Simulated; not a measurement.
**A strain series on AlP (wurtzite): uniaxial along x, other directions held**

AlP built on the wurtzite prototype, relaxed with r2SCAN, then strained (uniaxial along x, other directions held; changes of length per length, axes as in the cell below) with the atoms relaxed again within the symmetry that is left. Space group P6_3mc (No. 186), hexagonal; conventional cell a = 3.867 Å, c = 6.352 Å, 20.56 Å³ an atom. Al has 4 P at 2.37–2.38 Å; P has 4 Al at 2.37–2.38 Å. Values at 0 K without nuclear motion; spin polarisation is off, and the phase may be a hypothetical one.

```xyz
4
Lattice="3.8666 0.0000 0.0000 -1.9333 3.3485 0.0000 0.0000 0.0000 6.3521" Properties=species:S:1:pos:R:3 pbc="T T T"
Al    0.0000    2.2324    0.0010
Al    1.9333    1.1162    3.1771
P     0.0000    2.2324    2.3810
P     1.9333    1.1162    5.5571
```

Gaps are the least over each mesh (PBE 12×12×4, r2SCAN 12×12×4, HSE06 6×6×4 when unstrained) and the special points, which keep their unstrained names; stress is the change from the unstrained cell, compression positive.

| strain (%) | gap, PBE (eV) | gap, r2SCAN (eV) | gap, HSE06 (eV) | edges, HSE06 | stress along the strain, r2SCAN (GPa) | energy rise, r2SCAN (meV/atom) |
| --- | --- | --- | --- | --- | --- | --- |
| -4.99 | 1.569 | 1.907 | 2.276 | Γ → M | +9.08 | 28.1 |
| -0.32 | 1.930 | 2.279 | 2.647 | Γ → M | +0.53 | 0.1 |
| 0.0 | 1.951 | 2.300 | 2.668 | Γ → M | 0.00 | 0.0 |
| +1.5 | 1.799 | 2.137 | 2.508 | Γ → M | -2.39 | 2.3 |

Between zero and the nearest strains the slope of the HSE06 gap against strain is +0.065 eV per percent for negative and -0.107 for positive strain; it falls either way, as happens when edge states split or other valleys take over.

The meshes of the hybrids are coarse, so their gaps aren't converged to the digits shown.

Wall time of the runs with 4 atoms in the input: PBE single point (4 runs), 4.9 to 22 s each; r2SCAN single point (4 runs), 11 to 40 s each; HSE06 single point (4 runs), 54 s to 8.5 min each. They ran on 2 to 4 threads (processor not recorded). Each time covers all that its run computed. The program was a development build.
